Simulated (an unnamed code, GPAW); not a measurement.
**Geometry or basis: what sets the conductance of BN in line between two Ir chains**

Aim: the conductance of BN in line between two Ir chains after relaxation, and whether geometry, basis or functional moves it most.

Main program and level: GPAW 26.7.0 and the unnamed code; unnamed-code plane waves; relaxation of the junction with the lead ends held; PAW set soft_1, in the first sound run; inputs show where later runs differ.

Most raw output is cut from this account.

## Step 1: Set-up

The cell holds 18 atoms: 16 Ir, 1 B and 1 N. Its edges and angles: a = 9.000 Å, b = 9.000 Å, c = 39.425 Å, α = 90.0°, β = 90.0°, γ = 90.0°. Regions: left lead, 8 atoms (8 Ir); channel, 2 atoms (1 B and 1 N); right lead, 8 atoms (8 Ir). Vacuum lies along a and b. The structure is stacked along c, and the current runs across the ab planes.

## Step 2: Relaxing the atoms

Transmission follows bond lengths closely, so the atoms between the held lead ends are relaxed first, from a slightly shaken start that lets symmetry break.

input.yaml

```yaml
crystal:
  lattice:
    - [9.0, 0.0, 0.0]
    - [0.0, 9.0, 0.0]
    - [0.0, 0.0, 39.425]
  atoms:
    - { symbol: Ir, position: [0.5, 0.5, 0.0291693088] }
    - { symbol: Ir, position: [0.5, 0.5, 0.0875079264] }
    - { symbol: Ir, position: [0.5, 0.5, 0.1458465441] }
    - { symbol: Ir, position: [0.5, 0.5, 0.2041851617] }
    - { symbol: Ir, position: [0.5, 0.5, 0.2625237793] }
    - { symbol: Ir, position: [0.5, 0.5, 0.320862397] }
    - { symbol: Ir, position: [0.4985588666, 0.4962330108, 0.3797137682] }
    - { symbol: Ir, position: [0.4963072847, 0.5067130519, 0.4382428246] }
    - { symbol: B, position: [0.4988024569, 0.5019017191, 0.4872275884] }
    - { symbol: "N", position: [0.5094465647, 0.4969224511, 0.5192784328] }
    - { symbol: Ir, position: [0.5017258021, 0.4990681632, 0.5632914634] }
    - { symbol: Ir, position: [0.5016892477, 0.5035874695, 0.6203988086] }
    - { symbol: Ir, position: [0.5, 0.5, 0.679137603] }
    - { symbol: Ir, position: [0.5, 0.5, 0.7374762207] }
    - { symbol: Ir, position: [0.5, 0.5, 0.7958148383] }
    - { symbol: Ir, position: [0.5, 0.5, 0.8541534559] }
    - { symbol: Ir, position: [0.5, 0.5, 0.9124920736] }
    - { symbol: Ir, position: [0.5, 0.5, 0.9708306912] }
kpoints:
  mp_grid: { grid: [1, 1, 2] }
hamiltonian:
  xc: pbe
  pseudopotentials: { kind: paw, paw: { folder: soft_1 } }
scf:
  occupations: { method: fermi_dirac, width: 0.1 }
relax:
  f_tol: 0.03
  max_steps: 80
  constraints: [{ sites: [0, 1, 2, 3, 4, 5, 12, 13, 14, 15, 16, 17] }]
```

Command:

```
$ dft run input.yaml --threads 4 --pin off --max-ram 8192MiB --backend cpu --events-out ev --progress --plain --runs-dir out
```

Run time: 5 min. Hardware: 4 threads of Arm Neoverse V1, shared host; peak memory 4.6 GiB; 20 min of CPU time.

Step by step:

| step | energy less that of the first step (eV) | largest force component (eV/Å) |
| --- | --- | --- |
| 1 | 0.0000 | 3.2342 |
| 2 | -0.3396 | 1.1285 |
| 3 | -0.6686 | 1.2859 |
| 4 | -1.1686 | 1.3259 |
| 5 | -1.5209 | 0.6159 |
| 6 | -1.5783 | 0.3959 |
| 7 | -1.5990 | 0.5578 |
| 8 | -1.5844 | 0.2232 |
| 9 | -1.5829 | 1.3598 |
| 10 | -1.6063 | 0.0505 |
| 11 | -1.6067 | 0.0655 |
| 12 | -1.6070 | 0.0510 |
| 13 | -1.6079 | 0.0356 |
| 14 | -1.6072 | 0.1230 |
| 15 | -1.6084 | 0.0199 |
| 16 | -1.6083 | 0.0610 |
| 17 | -1.6086 | 0.0167 |
| 18 | -1.6087 | 0.0213 |

Relaxation steps 8, 9, 14, 16 were tried and not accepted.

The atoms that moved most (Å):

| atom | dx | dy | dz | length |
| --- | --- | --- | --- | --- |
| Ir12 | 0.072 | 0.702 | -0.037 | 0.706 |
| Ir8 | 0.058 | 0.491 | -0.193 | 0.531 |
| Ir7 | 0.009 | -0.523 | -0.009 | 0.523 |
| Ir11 | -0.026 | -0.165 | 0.085 | 0.188 |
| B9 | 0.023 | 0.053 | -0.142 | 0.153 |
| N10 | -0.075 | 0.012 | -0.044 | 0.088 |

This step gave:

```yaml
free_energy: -191468.2799 eV
smearing_term_ts: 1.629 eV
symmetry_operations: 1
```

The relaxation lowered the energy of the cell by 1.61 eV.

## Step 3: Plane waves, PBE

A plane-wave run comes first: its basis does not favour the atoms, so it serves as the reference for the orbital bases.

This step: unnamed-code plane waves; Landauer transmission by layers, zero bias; PAW set soft_1 (unnamed code).

input.yaml

```yaml
crystal:
  lattice:
    - [9.0, 0.0, 0.0]
    - [0.0, 9.0, 0.0]
    - [0.0, 0.0, 39.425]
  atoms:
    - { symbol: Ir, position: [0.5, 0.5, 0.0291693088] }
    - { symbol: Ir, position: [0.5, 0.5, 0.0875079264] }
    - { symbol: Ir, position: [0.5, 0.5, 0.1458465441] }
    - { symbol: Ir, position: [0.5, 0.5, 0.2041851617] }
    - { symbol: Ir, position: [0.5, 0.5, 0.2625237793] }
    - { symbol: Ir, position: [0.5, 0.5, 0.320862397] }
    - { symbol: Ir, position: [0.4995728125, 0.4381660642, 0.3794766481] }
    - { symbol: Ir, position: [0.502729819, 0.5612611677, 0.4333394465] }
    - { symbol: B, position: [0.5013777096, 0.507813857, 0.4836298764] }
    - { symbol: "N", position: [0.5011097859, 0.4982156772, 0.5181707391] }
    - { symbol: Ir, position: [0.4988652483, 0.4807038594, 0.5654536611] }
    - { symbol: Ir, position: [0.5097215507, 0.5815576302, 0.6194543338] }
    - { symbol: Ir, position: [0.5, 0.5, 0.679137603] }
    - { symbol: Ir, position: [0.5, 0.5, 0.7374762207] }
    - { symbol: Ir, position: [0.5, 0.5, 0.7958148383] }
    - { symbol: Ir, position: [0.5, 0.5, 0.8541534559] }
    - { symbol: Ir, position: [0.5, 0.5, 0.9124920736] }
    - { symbol: Ir, position: [0.5, 0.5, 0.9708306912] }
kpoints:
  mp_grid: { grid: [1, 1, 2] }
hamiltonian:
  xc: pbe
  pseudopotentials: { kind: paw, paw: { folder: soft_1 } }
scf:
  occupations: { method: fermi_dirac, width: 0.1 }
output:
  transmission:
    leads: [[0, 1]]
    e_range: [-2, 2]
    de: 0.025
    kmesh: [1, 1]
    reduced_basis: true
  write_potential: true
  write_density: true
  volumetric_format: npy
```

Run time: 3.7 min. Hardware: 4 threads; peak memory 4.8 GiB.

Numbers from this step:

| Item | Value |
| --- | --- |
| free energy | -191468.2800 eV |
| lead level | 0 eV from the Fermi level |
| transmission at the Fermi level (one spin) | 1.275 |
| open channels of the lead at the Fermi level (one spin) | 6 |
| step of the potential along the lead | 6.7 meV |
| offset of the lead | 0 Å |
| filling of the lead less its bulk value, in size | 11 meV |
| conductance | 1.270 G₀ |

One spin. Transmission, zone mean against energy, zero at the Fermi level:

energy (eV), transmission, zone mean and a bar:
```
   -2.000       0.85 ###################
   -1.800       0.82 ##################
   -1.600       0.80 #################
   -1.400       0.83 ##################
   -1.250       0.88 ###################
   -1.200       0.87 ###################
   -1.000       0.82 ##################
   -0.800       0.82 ##################
   -0.600       1.29 #############################
   -0.550       1.35 ##############################
   -0.400       1.27 ############################
   -0.200       1.34 ##############################
    0.000       1.27 ############################
    0.200       1.17 ##########################
    0.400       1.03 #######################
    0.600       0.95 #####################
    0.800       0.56 ############
    1.000       0.21 ####
    1.200       0.08 #
    1.400       0.03 
    1.600       0.03 
    1.800       0.03 
    2.000       0.03
```

One spin. Table of open channels, zone mean by energy, zero at the Fermi level:

energy (eV), open channels, zone mean and a bar from the least value:
```
   -2.000       3.00 
   -1.900       4.00 ##########
   -1.800       4.00 ##########
   -1.700       4.00 ##########
   -1.600       4.00 ##########
   -1.500       4.00 ##########
   -1.400       6.00 ##############################
   -1.300       6.00 ##############################
   -1.200       6.00 ##############################
   -1.100       6.00 ##############################
   -1.000       6.00 ##############################
   -0.900       6.00 ##############################
   -0.800       6.00 ##############################
   -0.700       6.00 ##############################
   -0.600       6.00 ##############################
   -0.500       6.00 ##############################
   -0.400       6.00 ##############################
   -0.300       6.00 ##############################
   -0.200       6.00 ##############################
   -0.100       6.00 ##############################
    0.000       6.00 ##############################
    0.100       4.00 ##########
    0.200       4.00 ##########
    0.300       4.00 ##########
    0.400       4.00 ##########
    0.500       4.00 ##########
    0.600       4.00 ##########
    0.700       4.00 ##########
    0.800       4.00 ##########
    0.900       4.00 ##########
    1.000       3.00 
    1.100       3.00 
    1.200       3.00 
    1.300       3.00 
    1.400       3.00 
    1.500       3.00 
    1.600       3.00 
    1.700       3.00 
    1.800       3.00 
    1.900       3.00 
    2.000       3.00
```

Crystal 0, spin -, k parallel (0, 0); distinct values, listed up to 1.5 1/Å. Table of Im kz of the slowest decaying states by energy, zero at the Fermi level:

| energy (eV) | decay 1 (Å⁻¹) | decay 2 (Å⁻¹) | decay 3 (Å⁻¹) | decay 4 (Å⁻¹) |
| --- | --- | --- | --- | --- |
| -2.000 | 0.0365 | 0.548 | 0.549 | 1.33 |
| -1.800 | 0.445 | 0.445 | 1.31 | 1.31 |
| -1.600 | 0.299 | 0.300 | 1.29 | 1.29 |
| -1.400 | 1.27 | 1.27 | 1.33 | 1.44 |
| -1.200 | 1.25 | 1.25 | 1.31 | 1.42 |
| -1.000 | 1.23 | 1.23 | 1.29 | 1.41 |
| -0.800 | 1.21 | 1.21 | 1.27 | 1.39 |
| -0.600 | 1.19 | 1.19 | 1.25 | 1.37 |
| -0.400 | 1.17 | 1.17 | 1.23 | 1.35 |
| -0.200 | 1.14 | 1.14 | 1.21 | 1.33 |
| 0.000 | 1.12 | 1.12 | 1.18 | 1.31 |
| 0.200 | 0.248 | 0.248 | 1.10 | 1.10 |
| 0.400 | 0.370 | 1.07 | 1.07 | 1.14 |
| 0.600 | 0.452 | 0.452 | 1.05 | 1.05 |
| 0.800 | 0.516 | 0.516 | 1.03 | 1.03 |
| 1.000 | 0.101 | 0.568 | 0.568 | 1.00 |
| 1.200 | 0.200 | 0.611 | 0.611 | 0.976 |
| 1.400 | 0.260 | 0.649 | 0.951 | 0.951 |
| 1.600 | 0.305 | 0.681 | 0.925 | 0.925 |
| 1.800 | 0.341 | 0.710 | 0.710 | 0.898 |
| 2.000 | 0.372 | 0.735 | 0.735 | 0.871 |

Crystal 0, spin -, k parallel (0, 0). Table of Re kz of states that move upwards by energy, zero at the Fermi level:

| energy (eV) | channel 1 (Å⁻¹) | channel 2 (Å⁻¹) | channel 3 (Å⁻¹) | channel 4 (Å⁻¹) | channel 5 (Å⁻¹) | channel 6 (Å⁻¹) |
| --- | --- | --- | --- | --- | --- | --- |
| -2.000 | -0.679 | -0.679 | 0.708 | - | - | - |
| -1.800 | -0.647 | -0.646 | 0.259 | 0.725 | - | - |
| -1.600 | -0.615 | -0.615 | 0.370 | 0.742 | - | - |
| -1.400 | -0.584 | -0.584 | 0.157 | 0.159 | 0.455 | 0.759 |
| -1.200 | -0.554 | -0.553 | 0.384 | 0.385 | 0.528 | 0.777 |
| -1.000 | -0.524 | -0.523 | 0.530 | 0.530 | 0.591 | 0.797 |
| -0.800 | -0.494 | -0.494 | 0.648 | 0.654 | 0.654 | 0.818 |
| -0.600 | -0.465 | -0.465 | 0.699 | 0.771 | 0.771 | 0.842 |
| -0.400 | -0.436 | -0.436 | 0.742 | 0.872 | 0.889 | 0.890 |
| -0.200 | -0.408 | -0.407 | 0.778 | 0.908 | 1.02 | 1.02 |
| 0.000 | -0.379 | -0.378 | 0.806 | 0.952 | 1.21 | 1.22 |
| 0.200 | -0.350 | -0.350 | 0.830 | 1.00 | - | - |
| 0.400 | -0.321 | -0.321 | 0.850 | 1.06 | - | - |
| 0.600 | -0.292 | -0.291 | 0.869 | 1.13 | - | - |
| 0.800 | -0.262 | -0.262 | 0.886 | 1.22 | - | - |
| 1.000 | -0.232 | -0.231 | 0.903 | - | - | - |
| 1.200 | -0.201 | -0.200 | 0.918 | - | - | - |
| 1.400 | -0.169 | -0.168 | 0.934 | - | - | - |
| 1.600 | -0.134 | -0.134 | 0.950 | - | - | - |
| 1.800 | -0.0963 | -0.0954 | 0.965 | - | - | - |
| 2.000 | -0.0470 | -0.0455 | 0.980 | - | - | - |

The electrostatic potential energy of an electron (with the applied field's), less the Fermi level, planar mean oscillates, so the rows of the table below give means over windows of 2.26 Å about each position, cut where the curve ends. Its first 14 maxima inside the range that stand out by 2 % of the span (Å: eV): 2.3: 5.28, 4.7: 5.27, 6.9: 5.27, 9.2: 5.27, 11.5: 5.25, 13.9: 5.21, 16.1: 4.95, 18.3: 5.32, 19.7: 5.32, 21.2: 5.43, 23.4: 5.06, 25.6: 5.19, 27.9: 5.26, 30.2: 5.28. Its first 14 minima: 1.2: 3.39, 3.5: 3.38, 5.7: 3.39, 8.0: 3.38, 10.4: 3.36, 12.7: 3.35, 15.0: 3.32, 17.1: 3.34, 19.1: 4.66, 20.4: 4.89, 22.3: 3.45, 24.4: 3.32, 26.7: 3.35, 29.1: 3.36.

Electrostatic potential energy of an electron (with the applied field's), less the Fermi level, planar mean against z; means over each step:

z (Å), electrostatic potential energy of an electron (with the applied field's), less the Fermi level, planar mean (eV) and a bar from the least value:
```
     1.13       4.31 ######
     3.39       4.30 #####
     5.65       4.31 ######
     7.91       4.30 #####
    10.17       4.29 #####
    12.43       4.27 ####
    14.69       4.23 ###
    16.95       4.20 ##
    19.21       5.03 ##############################
    21.47       4.54 #############
    23.73       4.14 
    25.99       4.29 #####
    28.25       4.31 ######
    30.51       4.33 ######
    32.77       4.33 ######
    35.03       4.33 ######
    37.29       4.34 #######
```

The valence density, planar mean oscillates, so the rows of the table below give means over windows of 2.34 Å about each position, cut where the curve ends. Its first 14 maxima inside the range that stand out by 2 % of the span (Å: e/Å³): 1.2: 0.181, 3.5: 0.179, 5.7: 0.179, 8.0: 0.181, 10.4: 0.181, 12.7: 0.179, 14.9: 0.179, 17.1: 0.180, 20.4: 0.0588, 22.3: 0.183, 24.4: 0.179, 26.7: 0.180, 29.1: 0.181, 31.4: 0.181. Its first 14 minima: 2.3: 0.0279, 4.5: 0.0282, 6.9: 0.0279, 9.2: 0.0278, 11.5: 0.0279, 13.9: 0.0273, 16.1: 0.0319, 19.1: 0.0191, 21.3: 0.0280, 23.4: 0.0330, 25.6: 0.0247, 27.9: 0.0281, 30.2: 0.0279, 32.6: 0.0278.

The valence density, planar mean by z; means over each step:

z (Å), valence density, planar mean (e/Å³) and a bar from the least value:
```
     1.17      0.090 #######################
     3.51      0.090 #######################
     5.85      0.090 #######################
     8.19      0.090 #######################
    10.53      0.090 #######################
    12.87      0.090 #######################
    15.21      0.093 ########################
    17.55      0.088 ######################
    19.89      0.037 
    22.23      0.091 #######################
    24.57      0.091 #######################
    26.91      0.090 #######################
    29.25      0.090 #######################
    31.59      0.090 #######################
    33.93      0.090 #######################
    36.27      0.090 #######################
    38.61      0.106 ##############################
```

T at the Fermi level is 1.27 of 6 open channels a spin, without spin-orbit coupling, which is large for these atoms.

(Continued in part 2 of 2.)

[Logs are printed without paths, hosts, clocks, repeated set-up lines and the standing remarks that a program may print on its own settings, such as how far it seeks lower states.]

[Hosts, paths, dates, database ids (printed as entryN), source tags and the programs' standing remarks are cut or masked in the printed files.]
